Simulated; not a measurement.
## LaOF (PbFCl-type structure)

The computed numbers are results of PBE, scalar-relativistic (no spin polarisation) in a plane-wave PAW code at 420 eV, 8×8×4 k-mesh, Gaussian smearing of 0.05 eV; PAW files: the program's generated set soft_2.

```
La O F
1.0
     4.03967    0.00000    0.00000
     0.00000    4.03967    0.00000
     0.00000    0.00000    6.02154
La O F
2 2 2
Direct
  0.50000 0.00000 0.20511
  0.00000 0.50000 0.79489
  0.00000 0.00000 0.00000
  0.50000 0.50000 0.00000
  0.50000 0.00000 0.60819
  0.00000 0.50000 0.39181
```

The Crystallography Open Database holds a cell of this formula and space group, from which this one stands far in volume, proportions or bonds. The database's entry of this formula in the relaxed cell's space group, P4/nmm, has axes of 4.085 × 4.085 × 5.830 Å and 16.21 Å³/atom (2015), the relaxed one 4.040 × 4.040 × 6.022 Å and 16.38.

The run above is the reference. The same cell was run again with other input settings; several of them aren't fit for production, so the rows show the settings' effect and aren't properties of the material.

```tsv
keys changed	outcome	ΔE (meV/atom)	P (GPa)	gap on the mesh (eV)	cell moment (μB)	largest force component (eV/Å)	SCF iterations	rough core-seconds	new warnings
none (reference)	converged	0.0	0.0	4.41	–	0.001	–	–	–
hamiltonian.hubbard: {"sites": [{"species": "La", "l": "f", "u_eff": 6.0}], "double_counting": "amf"}	converged	–	0.0	4.38	–	0.002	12	40	–
scf.initial_density.chi_scale: 0.3	converged	0.0	0.0	4.41	–	0.000	14	40	–
hamiltonian.hubbard: {"sites": [{"species": "La", "l": "f", "u_eff": 1.0}], "double_counting": "fll"}	converged	–	0.4	4.56	–	0.017	11	40	–
hamiltonian.xc: "pbe" → "pbesol"	converged	–	-4.3	4.36	–	0.149	8	22	–
hamiltonian.pseudopotentials: {"kind": "paw", "source": "jth"}	converged	–	0.9	4.44	–	0.101	12	40	cutoff below recommended; radial quadrature taken
basis.xc_grid: 2	converged	0.0	0.0	4.41	–	0.001	7	22	–
scf.eigensolver.kind: "davidson"; basis.precision: "f64"	converged	0.0	0.0	4.41	–	0.001	8	20	–
```

ΔE is the energy with the smearing extrapolated to zero. It is left out where the change alters the Hamiltonian or the spin treatment. The varied runs start from atomic densities (corrected by the program's trained start where that serves), with the default search for lower states unless a row changes it.

Task: What happens with these changes: basis.ecutwfc: 420 → "36.7 Ry"; hamiltonian.hubbard: {"sites": [{"species": "La", "l": "f", "u_eff": 5.0}], "double_counting": "fll"}?

Result: outcome converged, P (GPa) 1.9, gap on the mesh (eV) 4.77, largest force component (eV/Å) 0.123, SCF iterations 11, rough core-seconds 40.

Task: What happens with these changes: hamiltonian.hubbard: {"sites": [{"species": "La", "l": "f", "u_eff": 2.0}], "double_counting": "fll"}?

Result: outcome converged, P (GPa) 0.8, gap on the mesh (eV) 4.69, largest force component (eV/Å) 0.039, SCF iterations 11, rough core-seconds 40.

Changing scf.initial_density.chi_scale only steers the path to self-consistency, so the energy stays within 0.5 meV/atom.

Other pseudopotential files need their own cutoff; where it is too low, pressure and moments show the cutoff and not the files.

Of the reference: Semilocal functionals underestimate band gaps, commonly by a third or more. Scalar-relativistic only: spin–orbit splittings of the heavy atoms' levels are missing.

Hardware used for the timed runs behind this: 4 threads of Arm Neoverse N1. The hosts were shared, and the program was a development build.
